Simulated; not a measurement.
# Ti₅Si₃ at a changed volume — field gradients at the nuclei

The cell is an entry of the Crystallography Open Database (COD), relaxed with PBE at fixed cell and then changed (volume scaled by 0.98, ions relaxed).

Space group P6_3/mcm (No. 193); a = 7.4149, c = 5.1274 Å, γ = 120.00°.

| site | Wyckoff | site symmetry | x | y | z |
| --- | --- | --- | --- | --- | --- |
| Ti1 | 4d | 3.2 | 0.3333 | 0.6667 | 0.0000 |
| Ti5 | 6g | m2m | 0.2496 | 0.0000 | 0.2500 |
| Si | 6g | m2m | 0.6078 | 0.0000 | 0.2500 |

One atom of each set is listed.

The numbers come from a DFT calculation (PBE, plane waves and PAW, scalar-relativistic, 420 eV cutoff, Γ-centred 6×6×7 k-points, Fermi–Dirac smearing 0.05 eV).

Conventions: |V_zz| ≥ |V_yy| ≥ |V_xx|, η = (V_xx − V_yy)/V_zz, C_Q = eQV_zz/h. ν_Q = 3|C_Q|/[2I(2I − 1)].

⁴⁷Ti: I = 5/2, Q = 302.0 mb. Quadrupole moments are those of Pyykkö's year-2017 table.

```
site  atoms                                first shell  C_Q (MHz)     η  ν_Q (MHz)
 Ti1      4        8 Ti at 2.56–3.11 Å, 6 Si at 2.62 Å      -8.26  0.00       1.24
 Ti5      6  5 Si at 2.55–2.77 Å, 10 Ti at 3.11–3.21 Å      -27.9  0.22       4.19
```

An axis of threefold or higher order runs through Ti1, so V_zz lies along it and η is zero.

Si has no stable isotope with a ground-state quadrupole moment in the table, so these sites are left out.

With no gap above 0.1 eV, as in a metal, the gradients converge slowly in k; expect changes of a tenth or more on a denser mesh.

The relaxation (3 steps) took 10 s of wall time (37 s of CPU time) and 1.2 GiB at its peak, on 4 threads of AMD EPYC 9R45 (Zen 5) (x86_64; 16 cores open to the job, memory cap 8.0 GiB, no GPU), a shared host with a load of 0.2 a core.
